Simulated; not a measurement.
Computed with an electronic-structure code, DFT PBE, scalar-relativistic, plane waves, PAW. Settings: cutoff 420 eV, Γ-centred meshes spaced at most about 0.3 Å⁻¹, and about 0.25 Å⁻¹ or finer for metals (2π included), Gaussian smearing. No spin polarisation.

These are static total energies at zero pressure.

Two relaxed structures of GeIrPt6:

A.

```
CELL_PARAMETERS angstrom
0.00000 3.95556 3.95556
3.95556 0.00000 3.95556
3.95556 3.95556 0.00000
ATOMIC_POSITIONS crystal
Ge 0.00000 0.00000 0.00000
Ir 0.50000 0.50000 0.50000
Pt 0.50000 0.00000 0.00000
Pt 0.00000 0.50000 0.00000
Pt 0.00000 0.00000 0.50000
Pt 0.50000 0.50000 0.00000
Pt 0.00000 0.50000 0.50000
Pt 0.50000 0.00000 0.50000
```

B.

```
CELL_PARAMETERS angstrom
3.93214 0.00000 0.00000
0.00000 3.93214 0.00000
0.00000 0.00000 8.00095
ATOMIC_POSITIONS crystal
Ge 0.50000 0.50000 0.50000
Ir 0.00000 0.00000 0.00000
Pt 0.50000 0.50000 0.00000
Pt 0.00000 0.00000 0.50000
Pt 0.00000 0.50000 0.24985
Pt 0.50000 0.00000 0.75015
Pt 0.50000 0.00000 0.24985
Pt 0.00000 0.50000 0.75015
```

Question: Which placement of the atoms is lower in energy, and by how much?

Answer: A is lower, by 63 meV/atom. The two share one framework of sites and differ in which element sits where. A has space group Fm-3m (No. 225), 15.5 Å³/atom and no gap on its mesh; B has space group P4/mmm (No. 123), 15.5 Å³/atom and no gap. Counting Ir or Pt atoms around Ge (for each partner element, those within 1.25 times its shortest distance or 1.15 times the sum of covalent radii, where it is the nearest in units of that sum or under 1.3), A and B both have Ge 12. In A, Ge has 12 Pt at 2.80 Å; around Ir lie 12 Pt at 2.80 Å; around Pt lie 2 Ge at 2.80 Å, 2 Ir at 2.80 Å and 8 Pt at 2.80 Å. In B, Ge has 12 Pt at 2.78–2.81 Å; Ir has 12 Pt at 2.78–2.80 Å; Pt on a site of symmetry 4/mmm is surrounded by 4 Ir at 2.78 Å and 8 Pt at 2.80 Å; 2 more sites not described. Both come from invented guesses.

Spin–orbit coupling, which can matter for Ir and Pt, is left out. Cells relaxed within their symmetry can be saddle points.
